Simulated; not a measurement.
Computed with DFT PBE, scalar-relativistic, plane waves, PAW. Settings: cutoff 420 eV, Γ-centred meshes spaced at most about 0.3 Å⁻¹, and about 0.25 Å⁻¹ or finer for metals (2π included), Gaussian smearing. No spin polarisation.

All energies are static (0 K, no zero-point motion).

Question: Order these relaxed structures of Si₄N by energy, lowest first, with the energy over the lowest of them.
A. Space group P6/mmm (No. 191), hexagonal, a = 5.257 Å, c = 3.273 Å. Around Si on a site of symmetry mmm lie 6 Si at 2.63 Å, 4 N at 3.10 Å and 2 Si at 3.27 Å; Si on a site of symmetry 6/mmm is surrounded by 2 N at 1.64 Å and 6 Si at 2.63 Å; N has 2 Si at 1.64 Å and 12 Si at 3.10 Å.
B. Space group I4/mmm (No. 139), tetragonal, a = 6.563 Å, c = 2.993 Å. Si has 2 N at 2.32 Å, 6 Si at 2.50–2.61 Å and 3 Si at 2.99–3.03 Å; N is surrounded by 8 Si at 2.32 Å.

Answer: B (0 meV/atom), A (21 meV/atom). Counting Si atoms around N (those within 1.25 times the shortest such distance or 1.15 times the sum of covalent radii; the shortest distance is added where it is long for a bond): B has N 8 from 2.3 Å; A has N 2. B holds Si–Si bonds in all directions (shortest 2.50 Å); in A the shortest Si–Si distance is 2.63 Å, near bonding range too. Both come from invented guesses. The lowest form computed isn't among them: it has space group P1 (No. 1), 14.1 Å³/atom and lies 0.64 eV/atom below the best shown. Even the lowest of the cells shown lies +0.74 eV/atom against the elements.

The k mesh leaves some 4 meV/atom of noise in the energy of each metallic cell. Cells relaxed within their symmetry can be saddle points. Some types were kept out of the candidates beforehand, so the set may lack a known form.
